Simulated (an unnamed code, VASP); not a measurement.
BP: VASP beside the unnamed code

File INCAR:

```
PREC     = Accurate       # precision mode
ENCUT    = 520            # plane-wave cutoff, eV
EDIFF    = 1E-6           # SCF threshold, eV
ISMEAR   = 0              # smearing method
SIGMA    = 0.05           # smearing width, eV
LREAL    = False          # projectors in reciprocal space
LASPH    = True           # aspherical terms in the spheres
NELM     = 100            # most SCF steps
ALGO     = Normal         # electronic algorithm
ISIF     = 2              # what is computed and relaxed
LWAVE    = False          # write WAVECAR
LCHARG   = False          # write CHGCAR
LDIPOL   = True         
IDIPOL   = 3            
DIPOL    = 0.5 0.5 0.258
GGA      = PE             # functional
IVDW     = 12             # dispersion correction
NBANDS   = 11             # bands
```

Contents of KPOINTS:

```
Automatic mesh
0
Gamma
  9 9 1
```

The input POSCAR:

```
BP
1.0
    3.2059830646      0.0000000000      0.0000000000
   -1.6029915323      2.7764627780      0.0000000000
    0.0000000000      0.0000000000     15.5000000000
B P
1 1
Direct
    0.3333333333      0.6666666667      0.2580645161
    0.6666666667      0.3333333333      0.2580645161
```

Input for the unnamed code:

```yaml
crystal:
  lattice:
    - [3.2059828993, 0.0, 0.0]
    - [-1.6029914496, 2.7764626349, 0.0]
    - [0.0, 0.0, 15.5]
  atoms:
    - { symbol: B, position: [0.3333333333, 0.6666666667, 0.2580645161] }
    - { symbol: P, position: [0.6666666667, 0.3333333333, 0.2580645161] }
basis:
  ecutwfc: 420
kpoints:
  mp_grid: { grid: [9, 9, 1] }
hamiltonian:
  xc: pbe
  dispersion: d3bj
scf:
  occupations: { method: gaussian, width: 0.05 }
output:
  forces: true
  eigenvalues: true
efield:
  axis: 3
  dipole_correction: true
  ramp_width: 0.04
```

Alike in both runs: task single point; functional PBE; dispersion D3(BJ); k mesh 9 × 9 × 1; occupations gaussian, width 0.05 eV; no spin polarisation.

```csv
,VASP,unnamed code
version,VASP 6.6.1,unnamed code
potentials or method,"VASP PAW PBE potentials, release 64 (B, P)","scalar-relativistic, plane waves, PAW"
plane-wave cutoff (eV),520,420
valence electrons in the cell,8,8
```

|  | VASP | unnamed code | unnamed code less VASP |
| --- | --- | --- | --- |
| gap on the k mesh at the Fermi level (eV) | 0.90 | 0.89 | -0.011 |
| least direct gap on the mesh (eV) | 0.90 | 0.89 | -0.011 |
